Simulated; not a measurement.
Computed with an electronic-structure code, DFT PBE, scalar-relativistic, plane waves, PAW. Settings: cutoff 420 eV, Γ-centred meshes spaced at most about 0.3 Å⁻¹ (2π included), Gaussian smearing. No spin polarisation.

These are static total energies at zero pressure.

Two forms of Be2Zn3Se5 were relaxed alike.

A.

Space group I-4m2 (No. 119). a = 3.878 Å, b = 3.878 Å, c = 27.850 Å, α = 90.00°, β = 90.00°, γ = 90.00°
| atom | site | symmetry | x | y | z |
| --- | --- | --- | --- | --- | --- |
| Be | 4e | 2mm. | 0.5000 | 0.5000 | 0.0980 |
| Zn | 2a | -4m2 | 0.0000 | 0.0000 | 0.0000 |
| Zn | 4e | 2mm. | 0.0000 | 0.0000 | 0.1961 |
| Se | 4f | 2mm. | 0.0000 | 0.5000 | 0.0543 |
| Se | 4f | 2mm. | 0.5000 | 0.0000 | 0.1417 |
| Se | 2c | -4m2 | 0.0000 | 0.5000 | 0.2500 |

B.

Space group I-4m2 (No. 119). a = 3.878 Å, b = 3.878 Å, c = 27.863 Å, α = 90.00°, β = 90.00°, γ = 90.00°
```tsv
atom	site	symmetry	x	y	z
Be	4e	2mm.	0.5000	0.5000	0.2056
Zn	4e	2mm.	0.5000	0.5000	0.3923
Zn	2b	-4m2	0.5000	0.5000	0.0000
Se	2d	-4m2	0.5000	0.0000	0.2500
Se	4f	2mm.	0.0000	0.5000	0.3379
Se	4f	2mm.	0.5000	0.0000	0.4461
```

Question: Which arrangement of the elements on these sites is preferred, and by what margin?

Answer: They are level within the accuracy (1 meV/atom apart, with A the lower in these runs). The two share one framework of sites and differ in which element sits where. A has Be and Zn ordered on zinc blende sites, space group I-4m2 (No. 119), 20.9 Å³/atom and a gap of 1.98 eV on its mesh; B has Be and Zn ordered on zinc blende sites, space group I-4m2 (No. 119), 21.0 Å³/atom and a gap of 1.87 eV. Counting Se atoms around Be and Zn (those within 1.25 times the shortest such distance or 1.15 times the sum of covalent radii, 1.27 where that leaves under three), A and B both have Be 4, Zn 4. In A, Be is surrounded by 4 Se at 2.29 Å; around Zn on a site of symmetry -4m2 lie 4 Se at 2.46 Å; around Se on a site of symmetry 2mm lie 2 Be at 2.29 Å and 2 Zn at 2.46 Å; 3 more sites not described. In B, Be is surrounded by 4 Se at 2.29–2.30 Å; Zn on a site of symmetry 2mm is surrounded by 4 Se at 2.45–2.46 Å; Se on a site of symmetry -4m2 is surrounded by 4 Be at 2.30 Å; 3 more sites not described. Both come from invented guesses. Shaken at random and relaxed again, A came back.

Kohn–Sham gaps at this level usually fall short of measured ones. Cells without such a test can be saddle points.
